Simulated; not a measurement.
This is a relaxation of cell and atoms with the program on In2O3 placed in the structure of K2Ga3 (space group No. 139); the level of theory is PBEsol. The starting cell was estimated from covalent radii.

```yaml
crystal:
  lattice:
    - [-2.36877125, 2.36877125, 5.71046349]
    - [2.36877125, -2.36877125, 5.71046349]
    - [2.36877125, 2.36877125, -5.71046349]
  atoms:
    - { symbol: In, position: [0.39056346, 0.39056346, 0.0] }
    - { symbol: In, position: [0.75, 0.25, 0.5] }
    - { symbol: In, position: [0.60943654, 0.60943654, 0.0] }
    - { symbol: In, position: [0.25, 0.75, 0.5] }
    - { symbol: O, position: [0.29446598, 0.0, 0.29446598] }
    - { symbol: O, position: [0.13855778, 0.13855778, 0.0] }
    - { symbol: O, position: [0.0, 0.29446598, 0.29446598] }
    - { symbol: O, position: [0.70553402, 0.0, 0.70553402] }
    - { symbol: O, position: [0.86144222, 0.86144222, 0.0] }
    - { symbol: O, position: [0.0, 0.70553402, 0.70553402] }
kpoints:
  mp_grid: { grid: [6, 6, 6] }
hamiltonian:
  xc: pbesol
scf:
  occupations: { method: fermi_dirac, width: 0.03 }
relax:
  f_tol: 0.01
  cell: {}
  max_steps: 120
```

Of the 36 recorded frames of the trajectory, 15 are shown, each with positions in Å and forces in eV/Å. The last, and any step after a large change of cell, is solved on a basis re-selected at its cell; pressure is positive in compression.

Step 1: energy 0.0 meV/atom from step 1, largest force component 3.485 eV/Å, pressure +11.79 GPa
```xyz
10
Lattice="-2.3688 2.3688 5.7105 2.3688 -2.3688 5.7105 2.3688 2.3688 -5.7105" Properties=species:S:1:pos:R:3:forces:R:3 pbc="T T T"
In    0.0000    0.0000    4.4606    0.0000    0.0000   -0.8375
In    0.0000    2.3688    2.8552    0.0000    0.0000    0.0000
In    0.0000    0.0000    6.9603    0.0000    0.0000    0.8375
In    2.3688    0.0000    2.8552    0.0000    0.0000    0.0000
O     0.0000    1.3950    0.0000    0.0000    3.1827    0.0000
O     0.0000    0.0000    1.5825    0.0000    0.0000    3.4847
O     1.3950    0.0000    0.0000    3.1827    0.0000    0.0000
O     0.0000    3.3425    0.0000    0.0000   -3.1827    0.0000
O     0.0000    0.0000    9.8385    0.0000    0.0000   -3.4847
O     3.3425    0.0000    0.0000   -3.1827    0.0000    0.0000
```

Step 2: energy -200.8 meV/atom from step 1, largest force component 2.890 eV/Å, pressure +0.99 GPa
```xyz
10
Lattice="-2.3840 2.3840 5.9885 2.3840 -2.3840 5.9885 2.3840 2.3840 -5.9885" Properties=species:S:1:pos:R:3:forces:R:3 pbc="T T T"
In    0.0000    0.0000    4.6646    0.0000    0.0000    0.4442
In    0.0000    2.3840    2.9942    0.0000    0.0000    0.0000
In    0.0000    0.0000    7.3123    0.0000    0.0000   -0.4442
In    2.3840    0.0000    2.9942    0.0000    0.0000    0.0000
O     0.0000    1.4519    0.0000    0.0000    2.8902    0.0000
O     0.0000    0.0000    1.7957    0.0000    0.0000    2.8614
O     1.4519    0.0000    0.0000    2.8902    0.0000    0.0000
O     0.0000    3.3161    0.0000    0.0000   -2.8902    0.0000
O     0.0000    0.0000   10.1813    0.0000    0.0000   -2.8614
O     3.3161    0.0000    0.0000   -2.8902    0.0000    0.0000
```

Step 3: energy -450.0 meV/atom from step 1, largest force component 4.010 eV/Å, pressure -1.46 GPa
```xyz
10
Lattice="-2.3613 2.3613 6.1636 2.3613 -2.3613 6.1636 2.3613 2.3613 -6.1636" Properties=species:S:1:pos:R:3:forces:R:3 pbc="T T T"
In    0.0000    0.0000    4.8121    0.0000    0.0000    0.9142
In    0.0000    2.3613    3.0818    0.0000    0.0000    0.0000
In    0.0000    0.0000    7.5151    0.0000    0.0000   -0.9142
In    2.3613    0.0000    3.0818    0.0000    0.0000    0.0000
O     0.0000    1.5263    0.0000    0.0000    4.0100    0.0000
O     0.0000    0.0000    2.0543    0.0000    0.0000    2.1554
O     1.5263    0.0000    0.0000    4.0100    0.0000    0.0000
O     0.0000    3.1963    0.0000    0.0000   -4.0100    0.0000
O     0.0000    0.0000   10.2728    0.0000    0.0000   -2.1554
O     3.1963    0.0000    0.0000   -4.0100    0.0000    0.0000
```

Step 4: energy -693.7 meV/atom from step 1, largest force component 3.412 eV/Å, pressure -1.04 GPa
```xyz
10
Lattice="-2.3449 2.3449 6.3898 2.3449 -2.3449 6.3898 2.3449 2.3449 -6.3898" Properties=species:S:1:pos:R:3:forces:R:3 pbc="T T T"
In    0.0000    0.0000    5.0079    0.0000    0.0000    0.9961
In    0.0000    2.3449    3.1949    0.0000    0.0000    0.0000
In    0.0000    0.0000    7.7716    0.0000    0.0000   -0.9961
In    2.3449    0.0000    3.1949    0.0000    0.0000    0.0000
O     0.0000    1.6045    0.0000    0.0000    3.4117    0.0000
O     0.0000    0.0000    2.3528    0.0000    0.0000    1.4768
O     1.6045    0.0000    0.0000    3.4117    0.0000    0.0000
O     0.0000    3.0852    0.0000    0.0000   -3.4117    0.0000
O     0.0000    0.0000   10.4267    0.0000    0.0000   -1.4768
O     3.0852    0.0000    0.0000   -3.4117    0.0000    0.0000
```

Step 5 (rejected): energy -671.3 meV/atom from step 1, largest force component 10.312 eV/Å, pressure +13.80 GPa
```xyz
10
Lattice="-2.3416 2.3416 6.5674 2.3416 -2.3416 6.5674 2.3416 2.3416 -6.5674" Properties=species:S:1:pos:R:3:forces:R:3 pbc="T T T"
In    0.0000    0.0000    5.1891    0.0000    0.0000   -0.4145
In    0.0000    2.3416    3.2837    0.0000    0.0000    0.0000
In    0.0000    0.0000    7.9456    0.0000    0.0000    0.4145
In    2.3416    0.0000    3.2837    0.0000    0.0000    0.0000
O     0.0000    1.7670    0.0000    0.0000  -10.3119    0.0000
O     0.0000    0.0000    2.6389    0.0000    0.0000    0.4560
O     1.7670    0.0000    0.0000  -10.3119    0.0000    0.0000
O     0.0000    2.9161    0.0000    0.0000   10.3119    0.0000
O     0.0000    0.0000   10.4958    0.0000    0.0000   -0.4560
O     2.9161    0.0000    0.0000   10.3119    0.0000    0.0000
```

Question: How does the relaxation go on, and where does it end?

Answer: The middle of the trajectory is left out here.
Step 6: energy -772.9 meV/atom from step 1, largest force component 2.168 eV/Å, pressure +0.28 GPa
```xyz
10
Lattice="-2.3480 2.3480 6.4504 2.3480 -2.3480 6.4504 2.3480 2.3480 -6.4504" Properties=species:S:1:pos:R:3:forces:R:3 pbc="T T T"
In    0.0000    0.0000    5.0904    0.0000    0.0000    0.4863
In    0.0000    2.3480    3.2252    0.0000    0.0000    0.0000
In    0.0000    0.0000    7.8105    0.0000    0.0000   -0.4863
In    2.3480    0.0000    3.2252    0.0000    0.0000    0.0000
O     0.0000    1.6452    0.0000    0.0000    2.1676    0.0000
O     0.0000    0.0000    2.4808    0.0000    0.0000    1.1725
O     1.6452    0.0000    0.0000    2.1676    0.0000    0.0000
O     0.0000    3.0509    0.0000    0.0000   -2.1676    0.0000
O     0.0000    0.0000   10.4201    0.0000    0.0000   -1.1725
O     3.0509    0.0000    0.0000   -2.1676    0.0000    0.0000
```

Step 7: energy -818.2 meV/atom from step 1, largest force component 0.779 eV/Å, pressure +3.20 GPa
```xyz
10
Lattice="-2.3531 2.3531 6.5179 2.3531 -2.3531 6.5179 2.3531 2.3531 -6.5179" Properties=species:S:1:pos:R:3:forces:R:3 pbc="T T T"
In    0.0000    0.0000    5.1694    0.0000    0.0000   -0.0259
In    0.0000    2.3531    3.2590    0.0000    0.0000    0.0000
In    0.0000    0.0000    7.8664    0.0000    0.0000    0.0259
In    2.3531    0.0000    3.2590    0.0000    0.0000    0.0000
O     0.0000    1.6971    0.0000    0.0000   -0.4924    0.0000
O     0.0000    0.0000    2.6199    0.0000    0.0000    0.7786
O     1.6971    0.0000    0.0000   -0.4924    0.0000    0.0000
O     0.0000    3.0092    0.0000    0.0000    0.4924    0.0000
O     0.0000    0.0000   10.4159    0.0000    0.0000   -0.7786
O     3.0092    0.0000    0.0000    0.4924    0.0000    0.0000
```

Step 29: energy -1021.8 meV/atom from step 1, largest force component 0.009 eV/Å, pressure +0.26 GPa
```xyz
10
Lattice="-2.4807 2.4807 7.8599 2.4807 -2.4807 7.8599 2.4807 2.4807 -7.8599" Properties=species:S:1:pos:R:3:forces:R:3 pbc="T T T"
In    0.0000    0.0000    6.5937    0.0000    0.0000    0.0086
In    0.0000    2.4807    3.9299    0.0000    0.0000    0.0000
In    0.0000    0.0000    9.1260    0.0000    0.0000   -0.0086
In    2.4807    0.0000    3.9299    0.0000    0.0000    0.0000
O     0.0000    1.8043    0.0000    0.0000   -0.0013    0.0000
O     0.0000    0.0000    4.6052    0.0000    0.0000   -0.0073
O     1.8043    0.0000    0.0000   -0.0013    0.0000    0.0000
O     0.0000    3.1572    0.0000    0.0000    0.0013    0.0000
O     0.0000    0.0000   11.1145    0.0000    0.0000    0.0073
O     3.1572    0.0000    0.0000    0.0013    0.0000    0.0000
```

Step 30: energy -1022.7 meV/atom from step 1, largest force component 0.057 eV/Å, pressure +0.08 GPa
```xyz
10
Lattice="-2.4695 2.4695 8.0110 2.4695 -2.4695 8.0110 2.4695 2.4695 -8.0110" Properties=species:S:1:pos:R:3:forces:R:3 pbc="T T T"
In    0.0000    0.0000    6.7396    0.0000    0.0000    0.0574
In    0.0000    2.4695    4.0055    0.0000    0.0000    0.0000
In    0.0000    0.0000    9.2824    0.0000    0.0000   -0.0574
In    2.4695    0.0000    4.0055    0.0000    0.0000    0.0000
O     0.0000    1.7931    0.0000    0.0000   -0.0113    0.0000
O     0.0000    0.0000    4.7492    0.0000    0.0000   -0.0172
O     1.7931    0.0000    0.0000   -0.0113    0.0000    0.0000
O     0.0000    3.1459    0.0000    0.0000    0.0113    0.0000
O     0.0000    0.0000   11.2727    0.0000    0.0000    0.0172
O     3.1459    0.0000    0.0000    0.0113    0.0000    0.0000
```

Step 31: energy -1022.6 meV/atom from step 1, largest force component 0.021 eV/Å, pressure +0.03 GPa
```xyz
10
Lattice="-2.4629 2.4629 8.0789 2.4629 -2.4629 8.0789 2.4629 2.4629 -8.0789" Properties=species:S:1:pos:R:3:forces:R:3 pbc="T T T"
In    0.0000    0.0000    6.8081    0.0000    0.0000   -0.0215
In    0.0000    2.4629    4.0394    0.0000    0.0000    0.0000
In    0.0000    0.0000    9.3497    0.0000    0.0000    0.0215
In    2.4629    0.0000    4.0394    0.0000    0.0000    0.0000
O     0.0000    1.7862    0.0000    0.0000   -0.0074    0.0000
O     0.0000    0.0000    4.8151    0.0000    0.0000    0.0042
O     1.7862    0.0000    0.0000   -0.0074    0.0000    0.0000
O     0.0000    3.1396    0.0000    0.0000    0.0074    0.0000
O     0.0000    0.0000   11.3427    0.0000    0.0000   -0.0042
O     3.1396    0.0000    0.0000    0.0074    0.0000    0.0000
```

Step 32: energy -1022.6 meV/atom from step 1, largest force component 0.000 eV/Å, pressure 0.00 GPa
```xyz
10
Lattice="-2.4630 2.4630 8.0830 2.4630 -2.4630 8.0830 2.4630 2.4630 -8.0830" Properties=species:S:1:pos:R:3:forces:R:3 pbc="T T T"
In    0.0000    0.0000    6.8114    0.0000    0.0000    0.0002
In    0.0000    2.4630    4.0415    0.0000    0.0000    0.0000
In    0.0000    0.0000    9.3546    0.0000    0.0000   -0.0002
In    2.4630    0.0000    4.0415    0.0000    0.0000    0.0000
O     0.0000    1.7862    0.0000    0.0000    0.0002    0.0000
O     0.0000    0.0000    4.8186    0.0000    0.0000    0.0000
O     1.7862    0.0000    0.0000    0.0002    0.0000    0.0000
O     0.0000    3.1398    0.0000    0.0000   -0.0002    0.0000
O     0.0000    0.0000   11.3474    0.0000    0.0000    0.0000
O     3.1398    0.0000    0.0000   -0.0002    0.0000    0.0000
```

Step 33: energy -1023.8 meV/atom from step 1, largest force component 0.003 eV/Å, pressure +0.04 GPa
```xyz
10
Lattice="-2.4630 2.4630 8.0830 2.4630 -2.4630 8.0830 2.4630 2.4630 -8.0830" Properties=species:S:1:pos:R:3:forces:R:3 pbc="T T T"
In    0.0000    0.0000    6.8114    0.0000    0.0000    0.0025
In    0.0000    2.4630    4.0415    0.0000    0.0000    0.0000
In    0.0000    0.0000    9.3546    0.0000    0.0000   -0.0025
In    2.4630    0.0000    4.0415    0.0000    0.0000    0.0000
O     0.0000    1.7862    0.0000    0.0000   -0.0001    0.0000
O     0.0000    0.0000    4.8186    0.0000    0.0000   -0.0023
O     1.7862    0.0000    0.0000   -0.0001    0.0000    0.0000
O     0.0000    3.1398    0.0000    0.0000    0.0001    0.0000
O     0.0000    0.0000   11.3474    0.0000    0.0000    0.0023
O     3.1398    0.0000    0.0000    0.0001    0.0000    0.0000
```

Step 34: energy -1023.8 meV/atom from step 1, largest force component 0.003 eV/Å, pressure +0.01 GPa
```xyz
10
Lattice="-2.4587 2.4587 8.1256 2.4587 -2.4587 8.1256 2.4587 2.4587 -8.1256" Properties=species:S:1:pos:R:3:forces:R:3 pbc="T T T"
In    0.0000    0.0000    6.8527    0.0000    0.0000    0.0032
In    0.0000    2.4587    4.0628    0.0000    0.0000    0.0000
In    0.0000    0.0000    9.3985    0.0000    0.0000   -0.0032
In    2.4587    0.0000    4.0628    0.0000    0.0000    0.0000
O     0.0000    1.7819    0.0000    0.0000   -0.0009    0.0000
O     0.0000    0.0000    4.8588    0.0000    0.0000    0.0003
O     1.7819    0.0000    0.0000   -0.0009    0.0000    0.0000
O     0.0000    3.1356    0.0000    0.0000    0.0009    0.0000
O     0.0000    0.0000   11.3924    0.0000    0.0000   -0.0003
O     3.1356    0.0000    0.0000    0.0009    0.0000    0.0000
```

Step 35: energy -1023.7 meV/atom from step 1, largest force component 0.004 eV/Å, pressure -0.01 GPa
```xyz
10
Lattice="-2.4584 2.4584 8.1348 2.4584 -2.4584 8.1348 2.4584 2.4584 -8.1348" Properties=species:S:1:pos:R:3:forces:R:3 pbc="T T T"
In    0.0000    0.0000    6.8619    0.0000    0.0000   -0.0040
In    0.0000    2.4584    4.0674    0.0000    0.0000    0.0000
In    0.0000    0.0000    9.4077    0.0000    0.0000    0.0040
In    2.4584    0.0000    4.0674    0.0000    0.0000    0.0000
O     0.0000    1.7815    0.0000    0.0000    0.0015    0.0000
O     0.0000    0.0000    4.8677    0.0000    0.0000    0.0021
O     1.7815    0.0000    0.0000    0.0015    0.0000    0.0000
O     0.0000    3.1353    0.0000    0.0000   -0.0015    0.0000
O     0.0000    0.0000   11.4018    0.0000    0.0000   -0.0021
O     3.1353    0.0000    0.0000   -0.0015    0.0000    0.0000
```

Step 36: energy -1023.9 meV/atom from step 1, largest force component 0.004 eV/Å, pressure 0.00 GPa
```xyz
10
Lattice="-2.4584 2.4584 8.1348 2.4584 -2.4584 8.1348 2.4584 2.4584 -8.1348" Properties=species:S:1:pos:R:3:forces:R:3 pbc="T T T"
In    0.0000    0.0000    6.8619    0.0000    0.0000   -0.0036
In    0.0000    2.4584    4.0674    0.0000    0.0000    0.0000
In    0.0000    0.0000    9.4077    0.0000    0.0000    0.0036
In    2.4584    0.0000    4.0674    0.0000    0.0000    0.0000
O     0.0000    1.7815    0.0000    0.0000    0.0015    0.0000
O     0.0000    0.0000    4.8677    0.0000    0.0000    0.0016
O     1.7815    0.0000    0.0000    0.0015    0.0000    0.0000
O     0.0000    3.1353    0.0000    0.0000   -0.0015    0.0000
O     0.0000    0.0000   11.4018    0.0000    0.0000   -0.0016
O     3.1353    0.0000    0.0000   -0.0015    0.0000    0.0000
```

In 31 steps the volume changed by +53.4 %; between the first SCF and the last, each on a basis chosen for its cell, the energy fell by 1024 meV an atom. Final cell: space group I4/mmm (No. 139), tetragonal; conventional cell a = 4.917 Å, c = 16.270 Å, 19.67 Å³ an atom. In is surrounded by 1 O at 1.99 Å and 1 In at 2.55 Å; In is surrounded by 4 O at 2.59 Å; O is surrounded by 1 O at 1.35 Å; O is surrounded by 5 In at 1.99–2.59 Å.

Run as `dft run input.yaml --threads 4 --pin off --max-ram 4608MiB --backend cpu --events-out ev --progress --plain --runs-dir out`. It took 51 s on 4 threads of AMD EPYC 9R45 96-Core Processor (Zen 5) (shared host); peak host memory 0.88 GiB.

All values are calculated for a non-magnetic cell, which may be hypothetical.

Where bands overlap the cell is a metal at that level, and these k meshes limit energies, forces and stress. Overlaps of a few tenths of an eV in semilocal functionals can be an artefact that a hybrid or GW lifts.
